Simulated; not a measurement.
# A series in volume per atom on LaN

Plane-wave density functional theory, PAW datasets, Gaussian smearing 0.05 eV: one cell in which all forces lie under 0.002 eV/angstrom; stress (xx yy zz yz xz xy) and pressure positive in compression; site moments are of spin alone; formation energy from the elements run alike, uncorrected. The results are calculated, by an electronic-structure code.

Cell of the first row (space group F-43m, No. 216):
```
CELL_PARAMETERS angstrom
0.00000 2.75400 2.75400
2.75400 0.00000 2.75400
2.75400 2.75400 0.00000
ATOMIC_POSITIONS crystal
La 0.00000 0.00000 0.00000
N 0.25000 0.25000 0.25000
```

Settings of every row: paw set soft_2; functional PBE; spin treatment none; moment partition spheres; spin axis none; wave cutoff 420 eV; k mesh 10x10x10; SCF start atoms; lower state search light; symmetry use detected.

Atom first moment, atom hubbard u: 0 on all atoms.

Limits: the cell comes from a prototype or a list of computed structures and needn't be the stable phase.

| row | volume per atom (Å³) | formation energy (eV per atom) | pressure (GPa) | energy above relaxed cell (meV per atom) |
| --- | --- | --- | --- | --- |
| 1 | 20.889 | -1.208 | 5.4 | 19.63 |
| 2 | 21.22 | -1.2175 | 3.79 | 10.15 |
| 3 | 21.662 | -1.2252 | 1.81 | 2.46 |
| 4 | 22.104 | -1.2276 | 0.00 | 0 |
| 5 | 22.175 | -1.2276 | -0.27 | 0.07 |
| 6 | 22.269 | -1.2273 | -0.63 | 0.33 |
| 7 | 22.546 | ? | ? | ? |
| 8 | 22.988 | -1.2187 | -3.15 | 8.97 |
| 9 | 23.652 | -1.2014 | -5.15 | 26.22 |
| 10 | 24.315 | -1.1764 | -6.89 | 51.22 |

Question: what formation energy and pressure should row 7 give?

Worked fit of formation energy. Take u = (V_r/V)^(2/3) − 1 with V_r = 22.175 Å³ an atom, which is twice the finite (Eulerian) strain; such expansions in the strain, on which the Birch-Murnaghan equation of state is built, carry the rest volume and the bulk modulus. The shown rows have u = 0.04063, 0.02978, 0.01573, 0.00214, 0, -0.00282, -0.02372, -0.04208, -0.05957. Least squares give formation energy = −1.22758 − 0.057 × u + 13.343 × u² − 2.04 × u³ eV per atom; a parabola predicts inner rows, each left out in turn, worse (root mean square 6.3e-05 against 2.6e-05 eV per atom). All shown rows lie on it to the printed digit. The withheld row has u = -0.011, so the fit gives −1.22758 − 0.057 × (-0.011) + 13.343 × (-0.011)² − 2.04 × (-0.011)³ = -1.2253 eV per atom.

The calculation gave -1.2253 eV per atom. The fit meets it to the printed digit.

Worked fit of pressure. Take u = (V_r/V)^(2/3) − 1 with V_r = 22.175 Å³ an atom, which is twice the finite (Eulerian) strain; such expansions in the strain, on which the Birch-Murnaghan equation of state is built, carry the rest volume and the bulk modulus. The shown rows have u = 0.04063, 0.02978, 0.01573, 0.00214, 0, -0.00282, -0.02372, -0.04208, -0.05957. Least squares give pressure = −0.272 + 128 × u + 284.5 × u² GPa; a straight line predicts inner rows, each left out in turn, worse (root mean square 0.23 against 0.0033 GPa). All shown rows lie on it to the printed digit. The pressure vanishes at u = 0.0021, or V = 22.1 Å³ an atom, and there the bulk modulus at fixed shape and fractions is B = −V dP/dV = (2/3)(1 + u) dP/du = 86.3 GPa. The withheld row has u = -0.011, so the fit gives −0.272 + 128 × (-0.011) + 284.5 × (-0.011)² = -1.65 GPa.

The calculation gave -1.65 GPa. The fit meets it to the printed digit.

The other values of row 7: energy above relaxed cell 2.32 meV per atom.

Time and hardware: 10 timed runs behind this (PBE single point; inputs of 2 atoms) took 2.2 to 3.3 s of wall time each (median 2.3 s), on 2 threads of Arm Neoverse N1. Launch command: `dft run input.yaml --threads 2 --pin off --max-ram 2662MiB --backend cpu --events-out ev --progress --plain --runs-dir out`. The hosts were shared with other jobs. The program was a development build.
